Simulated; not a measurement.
Stackings of close-packed layers of SnTe (capitals for Sn, lower case for the other element), each relaxed to a stress under 0.05 GPa; energies count from the stacking AcBaCb (R-3m).

Computed with DFT PBE, scalar-relativistic, plane waves, PAW.

Cutoff 420 eV, Gaussian smearing of 0.01 eV, energies at zero smearing, symmetry of each start kept, no spin polarisation.

```tsv
start	atoms	k mesh	excess energy (meV/atom)	spacing of like layers (Å)	a (Å)
AbAc	4	12×12×6	51.6	3.931	4.444
AcBc	4	12×12×6	104.7	4.001	4.385
AcBcAbCb	8	12×12×3	54.7	3.854	4.460
AcBaCbAbCaBc	12	12×12×2	36.9	3.801	4.486
```

Zero in every row: gap on the mesh (eV).

Spin-orbit coupling is left out, which matters for the bands of heavy elements. The smearing is narrow for a metal on this mesh.

Small energy differences in metals hang on the k mesh (about 10 mJ/m² or 1 to 2 meV/atom on the mesh of the relaxation).

Cost: 4 runs of about 18 core-minutes in all, on Arm Neoverse V1 (shared hosts).